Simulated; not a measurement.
# HfTi5N6: a closer look at a trial structure

This session takes a relaxed cell of HfTi5N6 and sets out to see how the gap depends on the level of theory.

Method: DFT PBE, scalar-relativistic, plane waves, PAW, unless a step names another level.

1 further run of the same task is left out (it didn't finish). Runs told in other sessions of the task aren't counted.

## Step 1: The system as given

It takes space group P-3m1 (No. 164, trigonal). The conventional cell has a = 3.048 Å, b = 3.048 Å, c = 14.861 Å, α = 90.00°, β = 90.00°, γ = 120.00°. Hf (site symmetry -3m) is surrounded by 6 N at 2.22 Å. Around Ti (site symmetry 3m) lie 6 N at 2.13 to 2.15 Å. Around Ti (site symmetry 3m) lie 6 N at 2.13 to 2.14 Å. Ti (site symmetry -3m) has 6 N at 2.14 Å in its first shell of neighbours. N (site symmetry 3m) has 6 Ti at 2.14 Å in its first shell of neighbours. N (site symmetry 3m) has 6 Ti at 2.13 Å in its first shell of neighbours. Around N (site symmetry 3m) lie 3 Ti at 2.15 Å and 3 Hf at 2.22 Å.

Coordinates:

```cif
data_structure
_symmetry_space_group_name_H-M 'P 1'
_symmetry_Int_Tables_number 1
_cell_length_a 3.0478
_cell_length_b 3.0478
_cell_length_c 14.8608
_cell_angle_alpha 90.000
_cell_angle_beta 90.000
_cell_angle_gamma 120.000
_cell_volume 119.55
loop_
_atom_site_label
_atom_site_type_symbol
_atom_site_fract_x
_atom_site_fract_y
_atom_site_fract_z
_atom_site_occupancy
Hf1 Hf 0.00000 0.00000 0.00000 1
Ti1 Ti 0.33333 0.66667 0.17417 1
Ti2 Ti 0.66667 0.33333 0.33635 1
Ti3 Ti 0.00000 0.00000 0.50000 1
Ti4 Ti 0.33333 0.66667 0.66365 1
Ti5 Ti 0.66667 0.33333 0.82583 1
N1 N 0.33333 0.66667 0.41840 1
N2 N 0.66667 0.33333 0.58160 1
N3 N 0.00000 0.00000 0.74482 1
N4 N 0.33333 0.66667 0.90906 1
N5 N 0.66667 0.33333 0.09094 1
N6 N 0.00000 0.00000 0.25518 1
```

It is the end of an earlier relaxation with the same method, from a generated guess; it needn't be the stable form of this composition. At a tolerance of 0.05 Å it has space group P-3m1 (No. 164); it has 9.96 Å³/atom, an uncorrected energy of -1.68 eV/atom over the elements and, on its mesh, gap none (metal).

## Step 2: The same geometry with PBEsol

The input, input.yaml:

```yaml
crystal:
  lattice:
    - [3.0477536617, 0.0, 0.0]
    - [-1.5238768309, 2.6394320955, 0.0]
    - [0.0, 0.0, 14.860794452]
  atoms:
    - { symbol: Hf, position: [0.0, 0.0, 0.0] }
    - { symbol: Ti, position: [0.3333333333, 0.6666666667, 0.1741710865] }
    - { symbol: Ti, position: [0.6666666667, 0.3333333333, 0.3363523682] }
    - { symbol: Ti, position: [0.0, 0.0, 0.5] }
    - { symbol: Ti, position: [0.3333333333, 0.6666666667, 0.6636476318] }
    - { symbol: Ti, position: [0.6666666667, 0.3333333333, 0.8258289135] }
    - { symbol: "N", position: [0.3333333333, 0.6666666667, 0.4183958479] }
    - { symbol: "N", position: [0.6666666667, 0.3333333333, 0.5816041521] }
    - { symbol: "N", position: [0.0, 0.0, 0.7448233316] }
    - { symbol: "N", position: [0.3333333333, 0.6666666667, 0.9090635045] }
    - { symbol: "N", position: [0.6666666667, 0.3333333333, 0.0909364955] }
    - { symbol: "N", position: [0.0, 0.0, 0.2551766684] }
basis:
  ecutwfc: 420
kpoints:
  mp_grid: { grid: [12, 12, 4] }
  band_path:
    path:
      - [[0.0, 0.0, 0.0], [0.5, 0.0, 0.0], [0.33333333, 0.33333333, 0.0], [0.0, 0.0, 0.0], [0.0, 0.0, 0.5], [0.5, 0.0, 0.5], [0.33333333, 0.33333333, 0.5], [0.0, 0.0, 0.5]]
      - [[0.5, 0.0, 0.5], [0.5, 0.0, 0.0]]
      - [[0.33333333, 0.33333333, 0.5], [0.33333333, 0.33333333, 0.0]]
    npoints: 10
hamiltonian:
  xc: pbesol
scf:
  occupations: { method: gaussian, width: 0.1 }
  n_extra_bands: 30
output:
  forces: true
  stress: true
  eigenvalues: true
  populations: true
  dos: { projected: true, de: 0.02, nscf_kmesh: { grid: [15, 15, 5] } }
  bader: false
```

Launch:

```console
$ dft run input.yaml --threads 4 --pin off --max-ram 8192MiB --backend cpu --events-out ev --progress --plain --runs-dir out
```

What it wrote:

```text
Warning: RAYON_NUM_THREADS=4 ignored (pool sized by the plan → 4); use --threads N
scf.n_extra_bands = 30 over 58 filled bands (N_el = 116.0): the run solves 88 bands
Engine: dft, x86_64-unknown-linux-gnu
Pseudopotentials: kind: paw
Pseudopotential: Hf, paw, valence charge 26, recommended cutoff 420 eV (normal), Hf.paw
Pseudopotential: Ti, paw, valence charge 12, recommended cutoff 420 eV (normal), Ti.paw
Pseudopotential: N, paw, valence charge 5, recommended cutoff 420 eV (normal), N.paw
Functional definition: PBEsol
  exchange = pbesol_x
  correlation = pbesol_c
Crystal: 12 atoms, lattice volume = 119.545 Å³
Basis set: ecut = 420 eV, 2317 PW (Γ), exchange–correlation on 48×48×200 points (8 copies of the dense FFT grid, shifted against one another)
Bands: 88, of which v1, the nominal top of the filled ones, is band 58 counted from 1 (57 counted from 0)
Symmetry: 12 space group operations
Space group: P-3m1 (ITA 164), of the structure as read, at distance tolerance 4.9e-5 Å
k-points: 69 of 576
Non-local potential: Hf, projectors of the file, l = 0: 3, l = 1: 2, l = 2: 2, l = 3: 3
Non-local potential: Ti, projectors of the file, l = 0: 3, l = 1: 2, l = 2: 3, l = 3: 1
Non-local potential: N, projectors of the file, l = 0: 2, l = 1: 2, l = 2: 1
PAW form: soft (Blöchl's): semilocal exchange-correlation on the pseudo side does not see the compensation charge
PAW frozen core: Hf, regenerated for the run's functional, and the local potential with it (the file was generated under x = pbe(κ = 0.804, μ = 0.2195149727645171), c = pbe(β = 0.06672455060314922))
PAW frozen core: Ti, regenerated for the run's functional, and the local potential with it (the file was generated under x = pbe(κ = 0.804, μ = 0.2195149727645171), c = pbe(β = 0.06672455060314922))
PAW frozen core: N, regenerated for the run's functional, and the local potential with it (the file was generated under x = pbe(κ = 0.804, μ = 0.2195149727645171), c = pbe(β = 0.06672455060314922))
PAW one-centre angular grid: Hf, 590 points (default); XC on 64 Gauss nodes
PAW one-centre angular grid: Ti, 590 points (default); XC on 64 Gauss nodes
PAW one-centre angular grid: N, 110 points (default); XC on 64 Gauss nodes
Initial density: superposition of atomic densities (neutral atoms: chi_scale 0, normalization atom), corrected by the library's trained network
Initial wavefunctions: pseudopotential atomic-orbital guess
Functional: x = pbesol(κ = 0.804, μ = 0.12345679012345678), c = pbesol(β = 0.046)
SCF iter   1: F=—  HF=-30261.083883 eV  |F-HF|=—  |Δ(HF+E_count)|=         —  Δρ=1.34e-2  dr2=3.49e-1  ethr=1.77e-3  ⟨swp⟩=5.0  Hψ=19570  notcnv=0  defer=276
preconditioner: auto → Kerker (q_TF=auto, 2.715 Å⁻¹)  [metal: Δε(μ)=0.009 eV  Ē_g=20.234 eV  σ=0.100 eV  W_gap=0.05  n_scr=54 (ndim 8)  ℏωp=34.6 eV  f_vac=0.000  D(μ)=4.06/eV (n_scr^D=28)]
SCF iter   2: F=—  HF=-30261.042918 eV  |F-HF|=—  |Δ(HF+E_count)|=   4.10e-2  Δρ=6.63e-3  dr2=1.35e-1  ethr=3.01e-4  ⟨swp⟩=1.6  Hψ=7123  notcnv=0  defer=436
SCF iter   3: F=—  HF=-30261.029444 eV  |F-HF|=—  |Δ(HF+E_count)|=   1.35e-2  Δρ=1.20e-3  dr2=1.77e-2  ethr=1.17e-4  ⟨swp⟩=2.0  Hψ=5889  notcnv=0  defer=436
SCF iter   4: F=—  HF=-30261.028464 eV  |F-HF|=—  |Δ(HF+E_count)|=   9.79e-4  Δρ=6.79e-4  dr2=4.10e-3  ethr=1.52e-5  ⟨swp⟩=2.0  Hψ=7251  notcnv=0  defer=436
SCF iter   5: F=—  HF=-30261.027805 eV  |F-HF|=—  |Δ(HF+E_count)|=   6.59e-4  Δρ=2.99e-4  dr2=5.31e-4  ethr=3.54e-6  ⟨swp⟩=2.0  Hψ=5569  notcnv=0  defer=488
SCF iter   6: F=—  HF=-30261.027773 eV  |F-HF|=—  |Δ(HF+E_count)|=   3.22e-5  Δρ=8.36e-5  dr2=3.34e-5  ethr=4.58e-7  ⟨swp⟩=2.0  Hψ=4850  notcnv=0  defer=488
SCF iter   7: F=—  HF=-30261.027740 eV  |F-HF|=—  |Δ(HF+E_count)|=   3.33e-5  Δρ=2.72e-5  dr2=1.61e-6  ethr=2.88e-8  ⟨swp⟩=2.0  Hψ=6494  notcnv=0  defer=1456
SCF iter   8: F=-30261.027739 eV  HF=-30261.027739 eV  |F-HF|=7.47e-8  |Δ(HF+E_count)|=   3.81e-7  Δρ=5.40e-6  dr2=8.19e-8  ethr=8.62e-11  ⟨swp⟩=8.2  Hψ=28444  notcnv=0
SCF 1 converged in 8 iterations: F = -30261.027739 eV  dr2 = 8.19e-8
NSCF: frozen V_eff on 93 k-points
NSCF: frozen V_eff on 119 k-points
SCF converged after 8 iterations
Free energy (F): -30261.027739 eV
Harris-Foulkes:  -30261.027739 eV  (|F-HF|=7.47e-8)
Internal energy: -30261.006310 eV  (E = F + TS)
E sigma→0 (E₀):  -30261.017025 eV
Entropy (-TS):   -0.021429 eV (-1.786 meV/atom)
Fermi energy:    18.068417 eV
--- Per-component energies (eV) ---
  E_band       = -360.356299
  E_kinetic    = 2581.205992
  E_local      = -11844.904323  (includes V_loc(G=0)·N_el)
  E_nonlocal   = -929.217560
  E_hartree    = 5359.711008
  E_xc         = -1150.160236
  E_vxc        = -1345.709955  (∫ρ·V_xc dr)
  E_paw        = -12650.056865  (= ΣΔE_a)
  E_vpaw       = 458.839048  (= ΣTr[D̂ρ^β])
  E_aug_tail   = 0.000953  (compensation charges beyond the density's cutoff)
  E_ewald      = -11629.701885
  E_core_change = 2.116606  (= ΣΔE_core)
  E_smearing   = -0.021429  (= −TS)
  E_closure    = -0.000000  (closes the sum)
  Σ components = -30261.027739   (vs F -30261.027739, Δ=0.00e0)
--- Forces (eV/Å), atoms counted from 1 ---
  atom   1  Hf     0.00000000    -0.00000000     0.00000000
  atom   2  Ti     0.00000000     0.00000000    -0.01566410
  atom   3  Ti     0.00000000    -0.00000000    -0.00055151
  atom   4  Ti     0.00000000     0.00000000     0.00000000
  atom   5  Ti    -0.00000000     0.00000000     0.00055151
  atom   6  Ti     0.00000000    -0.00000000     0.01566410
  atom   7  N      0.00000000     0.00000000     0.00037516
  atom   8  N     -0.00000000    -0.00000000    -0.00037516
  atom   9  N     -0.00000000    -0.00000000     0.00041498
  atom  10  N     -0.00000000    -0.00000000     0.01963398
  atom  11  N      0.00000000     0.00000000    -0.01963398
  atom  12  N      0.00000000     0.00000000    -0.00041498
  max |Σ_I F_I| component: 4.55e-18 eV/Å
--- Stress (GPa, compression-positive) ---
       -8.522618       0.000000       0.000000
        0.000000      -8.522618       0.000000
        0.000000       0.000000      -8.481465
  P = ⅓ Tr σ = -8.5089 GPa (-85.089 kbar)
--- Band table (eV; the first three rows and the last of 69) ---
  k-point 0: bands = ["-44.3324", "-39.5239", "-39.4995", "-39.4853", "-39.4453", "-39.4323", "-16.2167", "-16.1006", "-15.9635", "-15.7733", "-15.6981", "-15.6981", "-15.6836", "-15.6836", "-15.6780", "-15.6780", "-15.6675", "-15.6443", "-15.6443", "-15.6365", "-15.6365", "-13.3022", "-12.6986", "-12.6986", "0.9744", "1.5283", "1.6589", "2.7930", "2.8165", "3.5721", "5.7541", "5.7727", "5.7727", "5.8168", "5.8431", "5.8431", "5.8758", "9.8202", "11.0929", "11.2942", "12.5201", "12.5201", "13.0546", "13.0546", "13.0591", "13.0591", "13.8682", "13.9297", "14.5065", "14.5065", "14.5340", "14.5340", "15.9331", "15.9331", "15.9940", "17.4513", "17.4513", "17.5255", "17.9296", "17.9296", "18.2128", "18.2143", "18.2143", "18.3390", "18.7798", "18.7798", "19.1268", "19.1268", "19.3007", "19.4629", "19.4629", "19.5112", "20.3076", "20.3076", "20.3803", "20.3803", "20.5882", "20.9444", "20.9444", "22.2813", "22.6953", "22.6953", "23.2238", "23.2238", "23.6810", "23.8577", "24.3426", "24.8934"]
  k-point 1: bands = ["-44.3324", "-39.5239", "-39.4994", "-39.4854", "-39.4453", "-39.4323", "-16.2151", "-16.1060", "-15.9564", "-15.7790", "-15.6981", "-15.6981", "-15.6836", "-15.6836", "-15.6780", "-15.6780", "-15.6652", "-15.6443", "-15.6443", "-15.6365", "-15.6365", "-13.3022", "-12.6986", "-12.6986", "0.9953", "1.3815", "1.8643", "2.4883", "3.0954", "3.5180", "5.7539", "5.7727", "5.7727", "5.8165", "5.8431", "5.8431", "5.8758", "9.8928", "10.6892", "11.8006", "12.5524", "12.5524", "12.8288", "12.8288", "13.1772", "13.3464", "13.3464", "14.0870", "14.0870", "14.6053", "14.9728", "14.9728", "15.7822", "15.7844", "15.7844", "17.4949", "17.4949", "17.6322", "17.8292", "17.8292", "18.0567", "18.3483", "18.3483", "18.5014", "18.8951", "18.8951", "19.0165", "19.0165", "19.0616", "19.5469", "19.5469", "19.7796", "19.8785", "19.8785", "20.4786", "20.5099", "20.5099", "21.2355", "21.2355", "22.3076", "22.4362", "22.4362", "23.3752", "23.3752", "23.6725", "23.8359", "24.4699", "24.7537"]
  k-point 2: bands = ["-44.3324", "-39.5239", "-39.4993", "-39.4854", "-39.4452", "-39.4323", "-16.2133", "-16.1112", "-15.9493", "-15.7848", "-15.6981", "-15.6981", "-15.6837", "-15.6837", "-15.6779", "-15.6779", "-15.6629", "-15.6443", "-15.6443", "-15.6365", "-15.6365", "-13.3022", "-12.6986", "-12.6986", "1.0230", "1.2945", "2.1149", "2.2158", "3.2865", "3.4077", "5.7538", "5.7727", "5.7727", "5.8161", "5.8431", "5.8431", "5.8758", "10.0064", "10.4358", "12.3932", "12.5406", "12.6235", "12.6235", "12.6923", "12.6923", "13.6864", "13.6864", "13.6983", "13.6983", "15.1681", "15.3565", "15.3565", "15.3581", "15.4831", "15.4831", "17.5529", "17.5529", "17.7387", "17.7387", "17.8365", "17.8508", "18.4888", "18.4888", "18.6750", "18.8330", "18.8330", "18.8491", "19.1888", "19.1888", "19.5018", "19.5018", "19.6108", "19.6108", "20.0365", "20.2889", "20.5186", "20.5186", "21.5630", "21.5630", "22.1395", "22.1395", "22.3382", "23.4793", "23.4793", "23.5473", "24.1024", "24.2757", "24.8216"]
  k-point 68: bands = ["-44.2472", "-39.4359", "-39.4184", "-39.4184", "-39.4036", "-39.4036", "-16.0655", "-16.0655", "-16.0611", "-16.0259", "-16.0065", "-16.0065", "-15.9417", "-15.9417", "-15.9414", "-15.8904", "-15.7847", "-15.7847", "-15.7595", "-15.7469", "-15.7469", "-13.4441", "-13.4441", "-13.0349", "2.8325", "2.8325", "3.1074", "3.1074", "3.1654", "3.1654", "5.7593", "5.8042", "5.8042", "5.8366", "5.8417", "5.8741", "5.8741", "11.1932", "11.4731", "11.4731", "11.6223", "11.6223", "11.6434", "12.4579", "12.4579", "12.6130", "12.6206", "12.6339", "12.6339", "12.9057", "12.9057", "13.2913", "13.2915", "13.3088", "13.3088", "18.5959", "18.5959", "18.6041", "18.6921", "18.6921", "18.8102", "19.4453", "19.4491", "19.4491", "19.6444", "19.6444", "20.1149", "20.3608", "20.3687", "20.3687", "20.9800", "20.9800", "21.2925", "21.5012", "21.5508", "21.5508", "21.9140", "21.9281", "21.9281", "22.4620", "22.4717", "22.5347", "22.5347", "25.6337", "25.6337", "28.1014", "28.3122", "28.3122"]
--- Löwdin populations: 12 sites ---
  site symbol       q [e]
     0     Hf     25.3449
     1     Ti     11.1514
     2     Ti     11.1593
     3     Ti     11.1521
     4     Ti     11.1593
     5     Ti     11.1514
     6      N      5.7770
     7      N      5.7770
     8      N      5.7680
     9      N      5.6988
    10      N      5.6988
    11      N      5.7680
  spilling = 0.003397 (of n_electrons = 116.000000)
```

Run time: 37 s. Hardware: 4 threads of Intel Xeon at 2.70GHz, shared host; peak memory 1.2 GiB.

By site:

```csv
atom,Löwdin electrons
Hf1,25.34
Ti2,11.15
Ti3,11.16
Ti4,11.15
Ti5,11.16
Ti6,11.15
N7,5.78
N8,5.78
N9,5.77
N10,5.70
N11,5.70
N12,5.77
```

The Löwdin counts miss 0.39 of the 116 electrons, which the atomic orbitals do not span, so they are no charges.

From bands.tsv, the levels nearest the Fermi level at the path's corners, in eV from the Fermi level:

```tsv
point	band 55	band 56	band 57	band 58	band 59	band 60	band 61	band 62
Γ	-2.07	-0.62	-0.62	-0.54	-0.14	-0.14	0.14	0.15
M	-3.21	-3.17	-1.41	-1.36	0.68	0.68	1.58	1.71
K	-4.70	0.41	0.41	0.48	0.87	0.91	0.91	1.06
Γ	-2.07	-0.62	-0.62	-0.54	-0.14	-0.14	0.14	0.15
A	-2.58	-0.52	-0.52	-0.33	-0.33	-0.23	-0.22	0.42
L	-3.47	-2.33	-2.32	-0.36	-0.35	1.45	1.57	1.58
H	-4.76	0.53	0.53	0.54	0.62	0.62	0.74	1.38
A	-2.58	-0.52	-0.52	-0.33	-0.33	-0.23	-0.22	0.42
L	-3.47	-2.33	-2.32	-0.36	-0.35	1.45	1.57	1.58
M	-3.21	-3.17	-1.41	-1.36	0.68	0.68	1.58	1.71
H	-4.76	0.53	0.53	0.54	0.62	0.62	0.74	1.38
K	-4.70	0.41	0.41	0.48	0.87	0.91	0.91	1.06
```

States per cell in windows of 1 eV, from dos.tsv and pdos.tsv (zero at the Fermi level):

```
from  to  total  Hf 5d  Ti 3d  N 2p
  -8  -7   2.69   0.26   0.50  1.48
  -7  -6   6.28   0.29   1.15  3.94
  -6  -5  12.17   0.73   2.87  7.97
  -5  -4  10.43   0.40   2.96  6.76
  -4  -3   3.83   0.12   0.83  2.78
  -3  -2   0.85   0.06   0.32  0.44
  -2  -1   1.72   0.18   1.12  0.38
  -1   0   3.79   0.31   2.78  0.60
   0   1   6.44   0.43   5.02  0.81
   1   2  13.41   0.60  11.27  1.23
   2   3  12.25   1.00   9.25  1.58
   3   4   8.61   0.89   5.15  1.37
   4   5   6.70   0.76   3.54  1.63
   5   6   3.39   1.01   1.07  0.82
```

A further 74 or so states lie below the table's range.

## Step 3: Changing settings: mp_grid.shift [0.5, 0.5, 0.5]

Changes to input.yaml since step 2:

```diff
@@ -21,9 +21,3 @@
 kpoints:
-  mp_grid: { grid: [12, 12, 4] }
-  band_path:
-    path:
-      - [[0.0, 0.0, 0.0], [0.5, 0.0, 0.0], [0.33333333, 0.33333333, 0.0], [0.0, 0.0, 0.0], [0.0, 0.0, 0.5], [0.5, 0.0, 0.5], [0.33333333, 0.33333333, 0.5], [0.0, 0.0, 0.5]]
-      - [[0.5, 0.0, 0.5], [0.5, 0.0, 0.0]]
-      - [[0.33333333, 0.33333333, 0.5], [0.33333333, 0.33333333, 0.0]]
-    npoints: 10
+  mp_grid: { grid: [12, 12, 4], shift: [0.5, 0.5, 0.5] }
 hamiltonian:
@@ -32,9 +26,5 @@
   occupations: { method: gaussian, width: 0.1 }
-  n_extra_bands: 30
 output:
   forces: true
+  eigenvalues: true
   stress: true
-  eigenvalues: true
-  populations: true
-  dos: { projected: true, de: 0.02, nscf_kmesh: { grid: [15, 15, 5] } }
-  bader: false
```

Launch:

```console
$ dft run input.yaml --threads 4 --pin off --max-ram 8192MiB --backend cpu --events-out ev --progress --plain --runs-dir out
```

What it wrote (excerpt; [...] marks lines left out):

```text
Warning: crystal.symmetry: narrowed to the stabiliser of the k-point mesh — unitary ops 12 → 4; excluded 8 operations that carry a point of the 12×12×4 mesh (shift [0.5, 0.5, 0.5]) off the mesh (the run samples exactly the mesh kpoints.mp_grid names, as under crystal.symmetry.detect: [...]
Warning: RAYON_NUM_THREADS=4 ignored (pool sized by the plan → 4); use --threads N
[...]
[... 5 set-up lines as earlier in the session ...]
[...]
Crystal: 12 atoms, lattice volume = 119.545 Å³
Basis set: ecut = 420 eV, 2317 PW (Γ), exchange–correlation on 48×48×200 points (8 copies of the dense FFT grid, shifted against one another)
Bands: 70, of which v1, the nominal top of the filled ones, is band 58 counted from 1 (57 counted from 0)
Symmetry: 4 space group operations
[...]
SCF iter   9: F=-30261.020344 eV  HF=-30261.020344 eV  |F-HF|=4.19e-8  |Δ(HF+E_count)|=   5.07e-8  Δρ=3.84e-6  dr2=4.11e-8  ethr=8.62e-11  ⟨swp⟩=9.6  Hψ=44050  notcnv=0
[...]
SCF converged after 9 iterations
Free energy (F): -30261.020344 eV
[...]
E sigma→0 (E₀):  -30261.008174 eV
Entropy (-TS):   -0.024340 eV (-2.028 meV/atom)
Fermi energy:    18.085861 eV
[...]
--- Forces (eV/Å), atoms counted from 1 ---
  atom   1  Hf    -0.00000000    -0.00000000     0.00000000
  atom   2  Ti     0.00003098    -0.00001788    -0.01637386
  atom   3  Ti     0.00450067    -0.00259846    -0.02006642
  atom   4  Ti     0.00000000    -0.00000000     0.00000000
  atom   5  Ti    -0.00450067     0.00259846     0.02006642
  atom   6  Ti    -0.00003098     0.00001788     0.01637386
  atom   7  N     -0.00337837     0.00195050     0.00682243
  atom   8  N      0.00337837    -0.00195050    -0.00682243
[...]
--- Stress (GPa, compression-positive) ---
       -8.774556       0.140372      -0.048029
        0.140372      -8.612469       0.027729
       -0.048029       0.027729      -8.082789
  P = ⅓ Tr σ = -8.4899 GPa (-84.899 kbar)
--- Band table (eV; the first three rows and the last of 156) ---
[...]
```

It took 20 s on 4 threads of Intel Xeon at 2.70GHz, shared host; peak memory 1.2 GiB.

```csv
run,ending,energy change,pressure (GPa),gap (eV),force (eV/Å),cycles,time
step 2,converged,0,-8.5,0.00,0.02,8,37 s
variant,converged,+0.6 meV/atom,-8.5,0.00,0.02,9,20 s
```

Changing the k-point mesh moves the energy by +0.6 meV/atom. Sampling errors of the energy have no fixed sign.

## Step 4: The levels side by side

```csv
level,gap (eV),pressure (GPa),CPU time,against the first
PBE,0.00,0.0,2.4 min,× 1
PBEsol,0.00,-8.5,2.3 min,× 0.95
```

All at the geometry relaxed with the first.

## Step 5: Outcome

| quantity | value |
| --- | --- |
| gap (PBEsol) | none (metal) |
| states at the Fermi level (PBEsol) | 4.32 per eV per cell |

**Reading.** All levels find a metal. At this fixed cell PBEsol gives -8.5 GPa, so it would relax to a smaller volume. These runs have no spin-orbit coupling; with Hf it would split and shift bands.
